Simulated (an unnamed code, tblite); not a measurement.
## A script for GaP (GFN2-xTB)

These are simulated results from tblite 0.8.0, not measurements. The cell was built from a prototype and was relaxed with r2SCAN in plane waves (unnamed code). Not every such cell is a known phase. All runs are without spin polarisation.

It is hexagonal, P6_3mc (No. 186); a = 3.842 Å, c = 6.337 Å in the conventional setting, 20.25 Å³ an atom. Ga has 4 P at 2.36–2.37 Å; P has 4 Ga at 2.36–2.37 Å.

tblite solves periodic systems at the zone centre alone, so the script builds a cluster of 3×3×2 conventional cells (72 atoms), which folds in a coarse mesh of k points.

The script, run.py:

```python
import json
from ase import Atoms
from ase.build import make_supercell
from ase.units import Bohr, GPa, Hartree
from tblite.interface import Calculator

atoms = Atoms(['Ga', 'Ga', 'P', 'P'],
              cell=[[3.842114, 0.0, -0.0], [-1.921057, 3.327368, 0.0], [-0.0, 0.0, 6.336987]],
              scaled_positions=[[0.333333, 0.666667, 0.000591], [0.666667, 0.333333, 0.500591], [0.333333, 0.666667, 0.374409], [0.666667, 0.333333, 0.874409]],
              pbc=True)
cluster = make_supercell(atoms, [[3, 0, 0], [0, 3, 0], [0, 0, 2]])
calc = Calculator('GFN2-xTB', cluster.numbers, cluster.positions / Bohr, lattice=cluster.cell[:] / Bohr, periodic=cluster.pbc)
calc.set('temperature', 0.02 / Hartree)
calc.set('max-iter', 150)
res = calc.singlepoint()
levels = res.get('orbital-energies') * Hartree
nv = round(res.get('orbital-occupations').sum() / 2)
cells = len(cluster) // len(atoms)
out = {'energy_per_cell': res.get('energy') * Hartree / cells, 'homo': levels[nv - 1], 'lumo': levels[nv],
       'stress': (-res.get('virial') * Hartree / cluster.get_volume() / GPa).tolist(), 'charges': res.get('charges')[:len(atoms)].tolist(), 'electrons': 2 * nv / cells}
json.dump(out, open('results.json', 'w'))
for key, value in out.items():
    print(key, value)
```

Command: `python run.py`.

The log:

```
------------------------------------------------------------
  cycle        total energy    energy error   density error
------------------------------------------------------------
      1     -131.7545672886  -1.3242138E+02   2.5488201E-01
      2     -135.5129210281  -3.7583537E+00   1.4897615E-01
      3     -135.7277556811  -2.1483465E-01   7.8095106E-02
      4     -135.7214170259   6.3386551E-03   4.7892319E-02
      5     -135.7561403576  -3.4723332E-02   3.3422495E-02
      6     -135.5213269154   2.3481344E-01   4.4622104E-02
      7     -135.7431242953  -2.2179738E-01   1.2653622E-02
      8     -135.7524929005  -9.3686051E-03   5.8575649E-03
      9     -135.7533582448  -8.6534428E-04   1.8704953E-03
     10     -135.7532813224   7.6922380E-05   1.0521265E-03
     11     -135.7534079623  -1.2663992E-04   2.3557249E-04
     12     -135.7534065312   1.4310670E-06   1.6018999E-04
     13     -135.7534088130  -2.2818007E-06   4.2818464E-05
     14     -135.7534088028   1.0266007E-08   4.2304967E-05
     15     -135.7534090386  -2.3580014E-07   1.0545486E-05
------------------------------------------------------------

energy_per_cell -205.22435652623201
homo -9.056460641322163
lumo -5.990316178547738
stress [[9.260434644286416, 0.00011263065382068779, 1.6790487492535206e-07], [0.00011263065382061074, 9.260577092380517, -9.694672028845436e-08], [1.67904874953749e-07, -9.694672023947293e-08, 7.8753488823316635]]
charges [0.18369101166209156, 0.18370647053885714, -0.18371259274301083, -0.18370748210787222]
electrons 16.0
```

The cycle table is in hartree for the whole cluster, and the lines after it are in eV (the energy for one cell). The printed stress is in GPa and positive in compression, and the pressure is its mean diagonal.

GFN2-xTB gives a gap of 3.07 eV. On the same cell, plane-wave PBE (unnamed code, 12×12×4 k points and the special points) gives a gap of 1.37 eV and r2SCAN a gap of 1.74 eV; on shared hosts these took about 5.4 and 11 core-seconds on the 4-atom cell. Semilocal gaps usually lie below measured ones. xTB was fitted to molecules, so gaps, charges and pressures of solids can be far off, and the gap also depends on the size of the cluster.

The same script was run on cells scaled at fixed shape and fractional coordinates:

| volume (Å³/atom) | energy (meV/atom) | pressure (GPa, positive in compression) | gap (eV) |
| --- | --- | --- | --- |
| 17.82 | 237.9 | 24.23 | 3.39 |
| 19.04 | 89.9 | 15.15 | 3.29 |
| 20.25 | 0.0 | 8.80 | 3.07 |
| 21.47 | -48.8 | 4.23 | 2.52 |
| 22.68 | -67.6 | 0.91 | 1.56 |

The minimum lies beyond the largest of these volumes.

xTB was fitted mostly to molecules, and a small cluster samples few k points, so gaps, pressures and kinks along a curve can be far from a solid's.
